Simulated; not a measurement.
Method: DFT PBE, scalar-relativistic, plane waves, PAW. Settings: cutoff 420 eV, Γ-centred meshes spaced at most about 0.3 Å⁻¹, and about 0.25 Å⁻¹ or finer for metals (2π included), Gaussian smearing. Spin is collinear.

Temperature and zero-point effects are left out.

Compare these two cells of V3MoSe8, each relaxed at this level.

A. (parallel moments up to 0.4 μB)

```cif
data_structure
_symmetry_space_group_name_H-M 'P-3m1'
_symmetry_Int_Tables_number 164
_cell_length_a 6.6622
_cell_length_b 6.6622
_cell_length_c 7.0921
_cell_angle_alpha 90.000
_cell_angle_beta 90.000
_cell_angle_gamma 120.000
_cell_volume 272.61
loop_
_atom_site_label
_atom_site_type_symbol
_atom_site_symmetry_multiplicity
_atom_site_Wyckoff_symbol
_atom_site_fract_x
_atom_site_fract_y
_atom_site_fract_z
_atom_site_occupancy
V1 V 3 e 0.50000 0.50000 0.00000 1
Mo1 Mo 1 a 0.00000 0.00000 0.00000 1
Se1 Se 6 i 0.65943 0.82971 0.22782 1
Se2 Se 2 d 0.66667 0.33333 0.22271 1
```

B. (parallel moments up to 0.6 μB)

```cif
data_structure
_symmetry_space_group_name_H-M 'P-3m1'
_symmetry_Int_Tables_number 164
_cell_length_a 3.3347
_cell_length_b 3.3347
_cell_length_c 28.2620
_cell_angle_alpha 90.000
_cell_angle_beta 90.000
_cell_angle_gamma 120.000
_cell_volume 272.17
loop_
_atom_site_label
_atom_site_type_symbol
_atom_site_symmetry_multiplicity
_atom_site_Wyckoff_symbol
_atom_site_fract_x
_atom_site_fract_y
_atom_site_fract_z
_atom_site_occupancy
V1 V 2 c 0.00000 0.00000 0.75109 1
V2 V 1 a 0.00000 0.00000 0.00000 1
Mo1 Mo 1 b 0.00000 0.00000 0.50000 1
Se1 Se 2 d 0.33333 0.66667 0.80695 1
Se2 Se 2 d 0.33333 0.66667 0.05588 1
Se3 Se 2 d 0.33333 0.66667 0.30480 1
Se4 Se 2 d 0.33333 0.66667 0.55996 1
```

Task: Which arrangement of the elements on these sites is preferred, and by what margin?

Result: They are level within the accuracy (2 meV/atom apart, with B the lower in these runs). The two share one framework of sites and differ in which element sits where. A has space group P-3m1 (No. 164), 22.7 Å³/atom and no gap on its mesh; B has space group P-3m1 (No. 164), 22.7 Å³/atom and no gap. Counting Se atoms around Mo and V (those within 1.25 times the shortest such distance or 1.15 times the sum of covalent radii, 1.27 where that leaves under three), A and B both have V 6, Mo 6. Both come from invented guesses. Shaken at random and relaxed again, B came back. The lowest form computed isn't among them: it has V and Mo ordered on 2H molybdenite sites, space group P3m1 (No. 156), 23.4 Å³/atom and lies 71 meV/atom below the best shown.

The k mesh leaves some 4 meV/atom of noise in the energy of each metallic cell. Weakly bound directions are ill-defined at this level, which has no dispersion term (P-3m1 at 22.7 Å³/atom), and this can change margins and order among such cells. No Hubbard U is applied to the 3d shell of V. Another magnetic order may lie lower.
